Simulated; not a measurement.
# ThS (zincblende): equation of state and elastic constants

An exercise on one series of results from a longer session: the logs are not shown, and one member is left open.

Program: an electronic-structure code. Level of theory: DFT r²SCAN, scalar-relativistic, plane waves, PAW. These are calculated values, not measurements.

### The system as given

It takes space group F-43m (No. 216, cubic). Conventional cell: a = 6.374 Å, b = 6.374 Å, c = 6.374 Å, α = 90.00°, β = 90.00°, γ = 90.00°. Th (site symmetry -43m) is surrounded by 4 S at 2.76 Å. Around S (site symmetry -43m) lie 4 Th at 2.76 Å.

As a file:

```cif
data_structure
_symmetry_space_group_name_H-M 'P 1'
_symmetry_Int_Tables_number 1
_cell_length_a 4.5072
_cell_length_b 4.5072
_cell_length_c 4.5072
_cell_angle_alpha 60.000
_cell_angle_beta 60.000
_cell_angle_gamma 60.000
_cell_volume 64.74
loop_
_atom_site_label
_atom_site_type_symbol
_atom_site_fract_x
_atom_site_fract_y
_atom_site_fract_z
_atom_site_occupancy
Th1 Th 0.00000 0.00000 0.00000 1
S1 S 0.25000 0.25000 0.25000 1
```

An earlier run at r²SCAN left this cell at 32.372 Å³/atom and -0.02 GPa (10×10×10 mesh).

Volume factors to run: 0.980, 1.020, 0.960, 1.040, 1.070.

The first run:

Input file input.yaml:

```yaml
crystal:
  lattice:
    - [0.0, 3.1656572105, 3.1656572105]
    - [3.1656572105, 0.0, 3.1656572105]
    - [3.1656572105, 3.1656572105, 0.0]
  atoms:
    - { symbol: Th, position: [0.0, 0.0, 0.0] }
    - { symbol: S, position: [0.25, 0.25, 0.25] }
basis:
  ecutwfc: 500
  ecutrho_ratio: 4
kpoints:
  mp_grid: { grid: [10, 10, 10] }
hamiltonian:
  xc: r2scan
scf:
  occupations: { method: gaussian, width: 0.05 }
output:
  forces: true
  stress: true
  eigenvalues: true
```

Among the steps run: Volume × 0.980; Volume × 1.020; At 0.960 of the relaxed volume; Scaling the volume by 1.040; At 1.070 of the relaxed volume.

One table of the session follows, with a row left open; its other results are not shown here.

It belongs to the step «Energy and pressure against volume». 

```
volume (Å³/atom)  energy (meV/atom)  pressure (GPa)
          31.077              12.38            3.18
          31.724                  ?               ?
          32.372               0.00           -0.02
          33.019               2.89           -1.40
          33.667              11.08           -2.64
          34.638              32.16           -4.28
```

Estimate the missing values for volume (Å³/atom) = 31.724.

Worked estimate for «energy (meV/atom)». A straight line through the neighbours (31.077, 12.38) and (32.372, 0.00) gives 12.38 + (0.00 − 12.38) × (31.724 − 31.077) / (32.372 − 31.077) = 6.19; a parabola fitted to 3 rows on both sides gives 3.17.

**Answer.** energy (meV/atom): 2.95; pressure (GPa): 1.50. In «energy (meV/atom)» the line misses by +3.24 and the parabola by +0.22.

Wall time of the runs with 2 atoms in the input, where recorded: r2SCAN single point (6 runs), 5.1 to 26 s each; r2SCAN elastic-constant run, 2.7 min. They ran on 2 threads (processor not recorded). This isn't a like-for-like benchmark. The program was a development build.
